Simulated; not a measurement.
# Mg started in the widest void in rutile SiO2, 73 atoms, charge +2

Method: DFT, PBEsol, PAW, plane waves.

Command:

```sh
dft run in.yaml --threads 7 --pin off --max-ram 13300MiB --runs-dir r --events-out ev --progress --plain
```

The input less its lattice and atoms:

```yaml
crystal:
  symmetry: { detect: false }
kpoints:
  mp_grid: { grid: [1, 1, 1], shift: [0.25, 0.25, 0.25] }
hamiltonian:
  xc: pbesol
total_charge: 2
scf:
  occupations: { method: fermi_dirac, width: 0.01 }
relax:
  f_tol: 0.03
  max_steps: 80
  escape_saddle: false
  adjacent_minimum: "off"
output:
  forces: true
  eigenvalues: true
  populations: true
  charged_corrections: { epsilon: 11 }
```

Start:

```
Si O Mg
1.0
     8.38869    0.00000    0.00000
     0.00000    8.38869    0.00000
     0.00000    0.00000    8.03564
Si O Mg
24 48 1
Direct
  0.99726 0.99770 0.99998
  0.99992 0.00087 0.33396
  0.00153 0.99893 0.66568
  0.99630 0.49973 0.99841
  0.99919 0.49772 0.33373
  0.99698 0.50127 0.66484
  0.50210 0.00018 0.99811
  0.49901 0.00198 0.33101
  0.49534 0.00073 0.66790
  0.50107 0.49827 0.99822
  0.49451 0.50187 0.33749
  0.49949 0.50224 0.66430
  0.24785 0.25031 0.16683
  0.25239 0.25425 0.49639
  0.25379 0.24772 0.83170
  0.24786 0.74984 0.16410
  0.24860 0.74681 0.50277
  0.24835 0.75238 0.83173
  0.75353 0.25067 0.16666
  0.75126 0.25042 0.49751
  0.74737 0.25173 0.83655
  0.75230 0.75072 0.16750
  0.74728 0.74906 0.50203
  0.74759 0.75087 0.83052
  0.15051 0.15237 0.99891
  0.15467 0.15456 0.33369
  0.15198 0.15360 0.66582
  0.15368 0.65157 0.99956
  0.15423 0.65595 0.33165
  0.15169 0.65219 0.66599
  0.65231 0.15136 0.00307
  0.64911 0.15155 0.33492
  0.65115 0.15808 0.66760
  0.65324 0.65198 0.99981
  0.65169 0.65121 0.33344
  0.65650 0.65236 0.66702
  0.34745 0.34961 0.00123
  0.34712 0.34870 0.33505
  0.35001 0.34756 0.66399
  0.34310 0.84926 0.00254
  0.34398 0.84941 0.33321
  0.34606 0.85204 0.66441
  0.84733 0.34704 0.99589
  0.84753 0.34539 0.33293
  0.85040 0.34879 0.66931
  0.84421 0.84618 0.99799
  0.85006 0.84722 0.33152
  0.84805 0.84335 0.66874
  0.09288 0.40402 0.16038
  0.09723 0.39909 0.49992
  0.09548 0.39806 0.83183
  0.09820 0.90208 0.16428
  0.09803 0.90464 0.49846
  0.09589 0.90256 0.83594
  0.59687 0.39960 0.16596
  0.59845 0.40335 0.50165
  0.59693 0.40474 0.83523
  0.59317 0.90581 0.16572
  0.60008 0.90599 0.49946
  0.59743 0.90482 0.83357
  0.40063 0.09565 0.16733
  0.40652 0.09701 0.49874
  0.39999 0.09410 0.83432
  0.40080 0.59440 0.16442
  0.40381 0.59505 0.49808
  0.39825 0.60005 0.83233
  0.90295 0.09772 0.16597
  0.90516 0.09868 0.49653
  0.90287 0.09451 0.83658
  0.90383 0.59679 0.16548
  0.90631 0.59447 0.50194
  0.90543 0.59445 0.83381
  0.75014 0.49740 0.58278
```

Steps:

| step | energy less the first (eV) | largest force component (eV/Å) |
| --- | --- | --- |
| start | 0.000 | 9.227 |
| 1 | -3.981 | 5.739 |
| 2 | -6.715 | 0.803 |
| 3 | -6.888 | 0.742 |
| 4 | -7.054 | 0.607 |
| 5 | -7.218 | 0.101 |
| 6 | -7.225 | 0.005 |

End:

```
Si O Mg
1.0
     8.38869    0.00000    0.00000
     0.00000    8.38869    0.00000
     0.00000    0.00000    8.03564
Si O Mg
24 48 1
Direct
  0.99749 0.00095 0.00078
  0.00572 0.99860 0.33073
  0.00573 0.99862 0.67082
  0.99788 0.50088 0.00077
  0.01853 0.50609 0.33102
  0.01859 0.50610 0.67056
  0.50181 0.99913 0.00078
  0.49358 0.00146 0.33073
  0.49357 0.00146 0.67082
  0.50140 0.49919 0.00077
  0.48079 0.49401 0.33100
  0.48068 0.49396 0.67053
  0.24788 0.24752 0.16466
  0.24679 0.24499 0.50076
  0.24786 0.24748 0.83690
  0.25142 0.75256 0.16465
  0.25251 0.75508 0.50077
  0.25143 0.75258 0.83691
  0.74868 0.25019 0.16692
  0.75430 0.21657 0.50076
  0.74869 0.25017 0.83464
  0.75059 0.74988 0.16692
  0.74502 0.78349 0.50079
  0.75062 0.74993 0.83464
  0.15176 0.15143 0.00077
  0.15190 0.15029 0.33320
  0.15189 0.15028 0.66831
  0.15373 0.65248 0.00077
  0.16174 0.65373 0.33116
  0.16175 0.65374 0.67038
  0.65279 0.15284 0.00078
  0.65265 0.14626 0.33235
  0.65264 0.14626 0.66917
  0.65620 0.64952 0.00077
  0.65845 0.65414 0.34220
  0.65847 0.65428 0.65936
  0.34556 0.34760 0.00079
  0.33756 0.34637 0.33118
  0.33752 0.34633 0.67039
  0.34753 0.84865 0.00079
  0.34740 0.84979 0.33322
  0.34740 0.84979 0.66834
  0.84310 0.35054 0.00077
  0.84079 0.34588 0.34224
  0.84088 0.34583 0.65938
  0.84652 0.84723 0.00079
  0.84664 0.85378 0.33237
  0.84667 0.85384 0.66920
  0.09491 0.40061 0.16602
  0.09993 0.40120 0.50077
  0.09492 0.40061 0.83555
  0.09664 0.90180 0.16585
  0.09875 0.90033 0.50077
  0.09665 0.90181 0.83572
  0.59384 0.40231 0.17122
  0.56854 0.38788 0.50079
  0.59385 0.40230 0.83030
  0.59549 0.90024 0.16800
  0.59118 0.91004 0.50077
  0.59548 0.90026 0.83358
  0.40266 0.09828 0.16585
  0.40055 0.09975 0.50077
  0.40266 0.09828 0.83571
  0.40438 0.59945 0.16601
  0.39936 0.59888 0.50077
  0.40437 0.59947 0.83554
  0.90381 0.09983 0.16799
  0.90812 0.09002 0.50076
  0.90380 0.09982 0.83357
  0.90543 0.59777 0.17123
  0.93073 0.61220 0.50079
  0.90545 0.59776 0.83032
  0.74964 0.50004 0.50096
```

The calculation finished and met its thresholds.

Time: 40 s of wall time on 7 threads of a Neoverse-V2 processor, on a host shared with other runs; peak host memory 1.3 GiB.

How much energy did the relaxation gain, and which atom moved most?

7.22 eV in 6 steps, from a start with small random displacements (neighbours that lie too close to an added atom are first pushed off); atom 73 (Mg) moved 0.66 Å, the median atom 0.05 Å (drift of the whole cell removed).

The one k point has no symmetry partners, which can distort the end along one axis.
